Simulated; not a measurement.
Level of theory: DFT PBE, scalar-relativistic, plane waves, PAW. All cells share a 420 eV cutoff and Γ-centred k meshes spaced at most about 0.3 Å⁻¹ (about 0.25 or finer for metals, 2π included). No spin polarisation.

All energies are static (0 K, no zero-point motion).

Two relaxed structures of TaGe₃Pd₂:

A.

```cif
data_structure
_symmetry_space_group_name_H-M 'P4/mmm'
_symmetry_Int_Tables_number 123
_cell_length_a 3.2633
_cell_length_b 3.2633
_cell_length_c 9.1262
_cell_angle_alpha 90.000
_cell_angle_beta 90.000
_cell_angle_gamma 90.000
_cell_volume 97.19
loop_
_atom_site_label
_atom_site_type_symbol
_atom_site_symmetry_multiplicity
_atom_site_Wyckoff_symbol
_atom_site_fract_x
_atom_site_fract_y
_atom_site_fract_z
_atom_site_occupancy
Ta1 Ta 1 a 0.00000 0.00000 0.00000 1
Ge1 Ge 2 h 0.50000 0.50000 0.16353 1
Ge2 Ge 1 d 0.50000 0.50000 0.50000 1
Pd1 Pd 2 g 0.00000 0.00000 0.33747 1
```

B.

```cif
data_structure
_symmetry_space_group_name_H-M 'P6/mmm'
_symmetry_Int_Tables_number 191
_cell_length_a 5.3618
_cell_length_b 5.3618
_cell_length_c 4.2279
_cell_angle_alpha 90.000
_cell_angle_beta 90.000
_cell_angle_gamma 120.000
_cell_volume 105.26
loop_
_atom_site_label
_atom_site_type_symbol
_atom_site_symmetry_multiplicity
_atom_site_Wyckoff_symbol
_atom_site_fract_x
_atom_site_fract_y
_atom_site_fract_z
_atom_site_occupancy
Ta1 Ta 1 a 0.00000 0.00000 0.00000 1
Ge1 Ge 3 g 0.50000 0.00000 0.50000 1
Pd1 Pd 2 c 0.33333 0.66667 0.00000 1
```

Question: Which is lower in energy, and by how much?

Answer: A is lower, by 0.45 eV/atom. A has space group P4/mmm (No. 123), 16.2 Å³/atom and no gap on its mesh; B has space group P6/mmm (No. 191), 17.5 Å³/atom and no gap. Counting Ge atoms around Pd and Ta (those within 1.25 times the shortest such distance or 1.15 times the sum of covalent radii, 1.27 where that leaves under three), A has Ta 8, Pd 8 and B has Ta 12, Pd 6. The denser one is the lower, and pressure would at first widen the difference. In A, around Ta lie 8 Ge at 2.75 Å, 2 Pd at 3.08 Å and 4 Ta at 3.26 Å; Ge on a site of symmetry 4mm is surrounded by 4 Ta at 2.75 Å, 4 Pd at 2.80 Å, 2 Ge at 2.98–3.07 Å and 4 Ge at 3.26 Å; around Pd lie 8 Ge at 2.74–2.80 Å, 1 Pd at 2.97 Å, 1 Ta at 3.08 Å and 4 Pd at 3.26 Å; 1 more site not described. In B, Ta is surrounded by 6 Pd at 3.10 Å and 12 Ge at 3.41 Å; Ge is surrounded by 4 Pd at 2.62 Å, 4 Ge at 2.68 Å and 4 Ta at 3.41 Å; around Pd lie 6 Ge at 2.62 Å, 3 Pd at 3.10 Å and 3 Ta at 3.10 Å. Both come from invented guesses.

Spin–orbit coupling, which can matter for Ta, is left out. Cells relaxed within their symmetry can be saddle points.
